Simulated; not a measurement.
# What a trial cell of TaF relaxes into

Computed with DFT PBE, scalar-relativistic, plane waves, PAW. Cutoff 420 eV, Gaussian smearing, Γ-centred meshes. Cell and atoms relax first on a coarse mesh, the cell is then made exact in the group found at 0.06 to 0.08 Å, and last on a converged mesh; the steps can't lower the symmetry of their start. No spin polarisation.

The guess for TaF was proposed by analogy with related compounds (R-3m, No. 166). Its size is a guess.

Space group R-3m:H (No. 166). a = 2.920 Å, b = 2.920 Å, c = 22.200 Å, α = 90.00°, β = 90.00°, γ = 120.00°
| atom | site | symmetry | x | y | z |
| --- | --- | --- | --- | --- | --- |
| Ta | 6c | 3m | 0.0000 | 0.0000 | 0.7793 |
| F | 6c | 3m | 0.6667 | 0.3333 | 0.7148 |

The zero of energy is the elements' standard structures at the same level (F₂ as a molecule); no fitted shifts are applied.

Question: What does it relax into?

Answer: The symmetry stays R-3m (No. 166). The volume per atom grows by 15.3 %, from 13.7 to 15.7 Å³. The shortest distance goes from 2.21 Å (Ta–F) to 2.23 Å (Ta–F). The ratio c/a of the conventional cell changes by a factor of 1.19. Conventional cell: a = 2.890 Å, c = 26.121 Å. Ta has 3 F at 2.23 Å and 9 Ta at 2.89–3.05 Å; F has 3 Ta at 2.23 Å.

```cif
data_structure
_symmetry_space_group_name_H-M 'R-3m:H'
_symmetry_Int_Tables_number 166
_cell_length_a 2.8904
_cell_length_b 2.8904
_cell_length_c 26.1209
_cell_angle_alpha 90.000
_cell_angle_beta 90.000
_cell_angle_gamma 120.000
_cell_volume 188.99
loop_
_atom_site_label
_atom_site_type_symbol
_atom_site_symmetry_multiplicity
_atom_site_Wyckoff_symbol
_atom_site_fract_x
_atom_site_fract_y
_atom_site_fract_z
_atom_site_occupancy
Ta1 Ta 6 c 0.00000 0.00000 0.78441 1
F1 F 6 c 0.66667 0.33333 0.72783 1
```

Question: Give its energy and gap.

Answer: The energy over the elements is −1.61 eV/atom and the gap on the 12×12×12 mesh of the 4-atom cell is 0 eV (a metal).

The last run used Gaussian smearing of 0.10 eV. No dispersion correction is applied, so the spacing and binding between layers, chains or molecules are poorly described. These runs have no spin–orbit coupling, which can matter for Ta. Symmetry constrained the relaxation, so the result can be a saddle point. Another cell of the same search, in C2/m, lies 92 meV/atom lower, so this cell isn't the stable form at this level.

Wall time of the runs with 4 atoms in the input, where recorded: PBE single point (2 runs), 11 s each; PBE cell relaxation (3 runs), 47 s to 6.9 min each. They ran on one thread of Arm Neoverse V2. Launch command: `dft run input.yaml --threads 1 --pin off --max-ram 2560MiB --backend cpu --events-out ev --progress --plain --runs-dir out`. The times give a sense of scale, and aren't a controlled comparison. The hosts were shared, so the times are rough. The program was a development build.
